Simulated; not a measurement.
Coordination and ¹⁷O quadrupole coupling in WO2 under strain

Cell: a measured structure from the Crystallography Open Database (COD), relaxed with PBE at fixed cell and then changed (z stretched by 3 %, ions relaxed).

```xyz
12
Lattice="5.5769 0.0000 0.0000 0.0000 4.8986 0.0000 -2.8900 0.0000 5.0178" Properties=species:S:1:pos:R:3 pbc="T T T"
W     1.2462    4.8700    0.0636
W     2.8857    2.4207    2.4453
W     1.4406    0.0286    4.9542
W    -0.1988    2.4779    2.5725
O    -0.0459    1.1011    1.1500
O     4.1778    3.5504    1.3589
O     2.7328    3.7975    3.8678
O    -1.4909    1.3482    3.6589
O     1.3215    3.4516    1.5111
O     2.8104    1.0023    0.9978
O     1.3654    1.4470    3.5067
O    -0.1236    3.8963    4.0200
```

Atom numbers follow the list; atoms alike are taken as one site, whose name carries the number of the first.

Level of theory: DFT, PBE, plane waves and PAW, scalar-relativistic, collinear spin, 420 eV cutoff, Γ-centred 8×8×8 k-points, Fermi–Dirac smearing 0.05 eV. Start moments as typed (μB): 2 on each W, none on the rest.

Q(¹⁷O) = -25.58 mb.

Q: Rank these O sites by |C_Q|, smallest first.
A. O5: 3 W at 1.99–2.03 Å; also 1 W at 3.23 Å
B. O9: 3 W at 2.03–2.09 Å

A: B (1.93 MHz, η = 0.90), A (2.36 MHz, η = 0.52).

With no gap above 0.1 eV, as in a metal, the gradients converge slowly in k; expect changes of a tenth or more on a denser mesh. Without spin–orbit coupling the gradients at and beside W can be off by some per cent, at some sites by more. The start moments die out, and the run ends without spin.

The run behind this (12 atoms in its input) took 3.5 min on 4 threads of Arm Neoverse V2, with a peak memory of 2.6 GiB. The command was `dft run input.yaml --threads 4 --pin off --max-ram 8192MiB --backend cpu --events-out ev --progress --plain --runs-dir out`. The host was shared with other jobs. The program was a development build.
